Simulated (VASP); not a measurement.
Runs of VASP 6.6.1 on PbSeS. The cell holds a slab with vacuum, 3 atoms: a = 3.514 Å, b = 3.514 Å, c = 32.000 Å, α = 90.00°, β = 90.00°, γ = 120.00°. The cell was built by a generator and needn't be a form met in nature.

```tsv
cell	k mesh	smearing	gap on the mesh (eV)	largest force (eV/Å)
P3m1, 114.04 Å³/atom	6 × 6 × 1	gaussian 0.1 eV	(a)	4.57
P3m1, 139.4 Å³/atom	12 × 12 × 1	gaussian 0.01 eV	0.19	0.01
P3m1, 139.4 Å³/atom	6 × 6 × 1	gaussian 0.1 eV	0.20	0.01
P3m1, 139.26 Å³/atom	12 × 12 × 1	gaussian 0.01 eV	0.20	0.01
```

Alike in all rows: task single point; level PBE+D3(BJ); potentials or basis VASP PAW PBE potentials, release 64 (Pb_d, S, Se); no spin polarisation; cutoff (eV) 520.

Q: Fill in the values left out.

A: (a) 0.50.

Caveats: spin-orbit coupling is left out, which as a rule narrows the gap of such compounds by several tenths of an eV.

A k mesh can miss the band edges, and the runs leave out spin-orbit coupling on Pb, Se.

Run times: 4 timed runs behind this (PBE+D3(BJ) single point; inputs of 3 atoms) took 52 s to 2.6 min of wall time each, on one MPI rank of Intel Xeon 6975P-C (Granite Rapids). Launch command: `mpirun -np 1 vasp_std > vasp.out`. The hosts were shared, so the times are rough.
